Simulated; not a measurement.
KH built on the CsCl prototype, relaxed with r2SCAN: space group Pm-3m (No. 221), cubic; conventional cell a = 3.364 Å, 19.04 Å³ an atom. K has 8 H at 2.91 Å; H has 8 K at 2.91 Å. It was then strained (isotropic on every length). Unstrained, HSE06 gives 3.195 eV (R → X, 6×6×6 mesh), and the band edges keep their places in every row. Stress is positive in compression. No spin polarisation and no zero-point or thermal motion; the cell was built from a prototype and may be hypothetical.

| strain (%) | ln(V/V₀) | ΔE_g, HSE06 (eV) | Δpressure, r2SCAN (GPa) |
| --- | --- | --- | --- |
| -2.49 | -0.0756 | +0.120 | +1.50 |
| +0.75 | +0.0224 | -0.033 | -0.37 |
| +2.62 | +0.0776 | -0.111 | -1.14 |

**Fit ΔE_g = a x + b x² to these rows by least squares, with x = ln(V/V₀).** The normal equations take Σx² = 1.224e-02, Σx³ = 4.645e-05, Σx⁴ = 6.918e-05, ΣxΔE = -1.842e-02 and Σx²ΔE = 8.698e-07, and give a = -1.51 eV, b = +1.0 eV; the largest residual is 0.000 eV. a is the volume deformation potential of this gap.

**Fit the change of pressure in the same way.** Δpressure = -17.3 x + (34) x² GPa. So B₀ = 17.3 GPa and B′ ≈ 2 × 34/17.3 = 3.9; two terms over so wide a range bias B₀ by a few per cent and B′ by more; the gap's pressure coefficient at zero is −a/B₀ = +87 meV/GPa, with HSE06's a and r2SCAN's B₀.

**Predict the withheld row at -0.71 % (x = -0.0214).** ΔE_g ≈ -1.51 × (-0.0214) + (1.0) × (-0.0214)² = +0.033 eV, and Δpressure ≈ +0.39 GPa. The runs give +0.033 eV and +0.38 GPa, off by 0.000 eV and -0.01 GPa.

The meshes of the hybrids are coarse, so their gaps aren't converged to the digits shown.

Run times: 14 timed runs behind this (inputs of 2 atoms) took 0.84 to 50 s of wall time each (median 6.5 s), on 2 to 4 threads of Intel Xeon at 2.5 GHz (Skylake/Cascade Lake), where recorded. Among them: r2SCAN single point (5 runs), 0.84 to 3.4 s each on 2 to 4 threads; r2SCAN relaxation, 6.3 s on 2 threads; HSE06 single point (5 runs), 9.7 to 50 s each on 2 to 4 threads. Each time covers all that its run computed. Some hosts were shared, so the times are rough. The program was a development build.
